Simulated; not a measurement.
**Be₃CdS₄: which arrangement of Be and Cd?**

Level of theory: DFT PBE, scalar-relativistic, plane waves, PAW. Settings: cutoff 420 eV, Γ-centred meshes spaced at most about 0.3 Å⁻¹ (2π included), Gaussian smearing. No spin polarisation.

All energies are static (0 K, no zero-point motion). Each row is a relaxed arrangement of Be and Cd on shared sites of the zinc blende type. The column n gives the unlike atoms among the 12 nearest shared sites, averaged over those sites; energies count from the lowest row.

| row | space group | source | atoms | n (of 12) | V (Å³/atom) | gap on mesh (eV) | ΔE (meV/atom) |
| --- | --- | --- | --- | --- | --- | --- | --- |
| 1 | P-4m2 (No. 115) | invented | 8 | 4.00 | 16.91 | 2.83 | 0.0 |
| 2 | P-43m (No. 215) | invented | 8 | 6.00 | 17.09 | 3.25 | ? |
| 3 | I-42m (No. 121) | invented | 8 | 6.00 | 16.90 | 3.20 | 2.9 |

The cell of row 2:

```cif
data_structure
_symmetry_space_group_name_H-M 'P 1'
_symmetry_Int_Tables_number 1
_cell_length_a 5.1515
_cell_length_b 5.1515
_cell_length_c 5.1515
_cell_angle_alpha 90.000
_cell_angle_beta 90.000
_cell_angle_gamma 90.000
_cell_volume 136.71
loop_
_atom_site_label
_atom_site_type_symbol
_atom_site_fract_x
_atom_site_fract_y
_atom_site_fract_z
_atom_site_occupancy
Be1 Be 0.00000 0.50000 0.50000 1
Be2 Be 0.50000 0.00000 0.50000 1
Be3 Be 0.50000 0.50000 0.00000 1
Cd1 Cd 0.00000 0.00000 0.00000 1
S1 S 0.72556 0.72556 0.27444 1
S2 S 0.27444 0.27444 0.27444 1
S3 S 0.72556 0.27444 0.72556 1
S4 S 0.27444 0.72556 0.72556 1
```

Question: Estimate the missing energy, and say where the row ranks.

Answer: 42.1 meV/atom, above row 3, the highest. The count n alone doesn't order these rows. Rows 2 and 3 share n and still differ by 39.2 meV/atom, so farther pairs, strain or a change of electronic state count too. Row 2: Be is surrounded by 4 S at 2.17 Å; around Cd lie 4 S at 2.45 Å; S is surrounded by 3 Be at 2.17 Å and 1 Cd at 2.45 Å.

Kohn–Sham gaps at this level usually fall short of measured ones. The lowest form computed is outside the table: Pmn2_1, 16 meV/atom below the lowest row. Only small cells were tried; in real samples the shared sites are often disordered. Some types were kept out of the candidates beforehand, so the set may lack a known form.

The cubic P-43m arrangement lies far above the other two, although Be and Cd are both divalent and sulfur keeps its octet throughout. Size mismatch is therefore the likelier cause than electrostatics. In row 2, Be–S is stretched and Cd–S compressed relative to the binary sulfides. Cubic symmetry pins the cations to an undistorted sublattice and lets sulfur move only along the Cd–S direction, so the mismatch remains partly as bond and angle strain. The tetragonal I-42m cell has more freedom to relax, which probably explains its lower energy and smaller volume at equal n.

The gap follows a different pattern: it is smallest in row 1, where the lower n means that Cd sites adjoin one another. This suggests broader Cd 5s–derived conduction states than in rows 2 and 3, where Be separates the Cd atoms. The energies rank arrangements at fixed composition, but don't show whether any of them resists separation into BeS and CdS.
